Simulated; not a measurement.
**Relaxing SrSi2**

All numbers below come from DFT PBE, scalar-relativistic, plane waves, PAW. Cutoff 420 eV, Γ-centred k mesh, Gaussian smearing, no spin polarisation in the final step.

The start puts SrSi2 on the Cu2Sb structure type (P4/nmm, No. 129), with Sr in place of Sb, Si in place of Cu, at a guessed volume.

```xyz
6
Lattice="4.4488 0.0000 0.0000 0.0000 4.4488 0.0000 0.0000 0.0000 6.7880" Properties=species:S:1:pos:R:3 pbc="T T T"
Sr    0.0000    2.2244    4.7516
Sr    2.2244    0.0000    2.0364
Si    0.0000    0.0000    0.0000
Si    2.2244    2.2244    0.0000
Si    0.0000    2.2244    1.8328
Si    2.2244    0.0000    4.9553
```

Cell and atoms relax at zero pressure; the relaxation can't lower the symmetry of the start. After a coarse first stage the cell is made exact in the group found at 0.06 Å.

The zero of energy is the elements' standard structures at the same level; no fitted shifts are applied.

Which crystal results?

It keeps P4/nmm (No. 129), but not the shape of the type it started on. Conventional cell: a = 4.582 Å, c = 6.833 Å. Around Sr lie 10 Si at 3.17–3.52 Å; around Si on Wyckoff site a (2 atoms of the primitive cell) lie 4 Si at 2.55 Å, 4 Sr at 3.17 Å and 4 Si at 3.24 Å; Si on Wyckoff site c (2 atoms of the primitive cell) has 4 Si at 2.55 Å.

Space group P4/nmm:1 (No. 129). a = 4.582 Å, b = 4.582 Å, c = 6.833 Å, α = 90.00°, β = 90.00°, γ = 90.00°
```tsv
atom	site	symmetry	x	y	z
Sr	2c	4mm	0.0000	0.5000	0.6789
Si	2a	-4m2	0.0000	0.0000	0.0000
Si	2c	4mm	0.0000	0.5000	0.1630
```

What are its volume, energy, density and gap?

The volume per atom is 23.91 Å³ and the density is 3.33 g/cm³. The energy over the elements is -0.16 eV/atom and the gap on the 8×8×6 mesh is 0 eV (a metal).

The final run used a 8×8×6 mesh on its 6-atom cell and 0.10 eV smearing. For metals, differences of a few meV/atom aren't resolved. Symmetry constrained the relaxation, so the result can be a saddle point.

Cost: 3 runs of about 2.2 core-minutes in all, on Arm Neoverse V1 (shared hosts).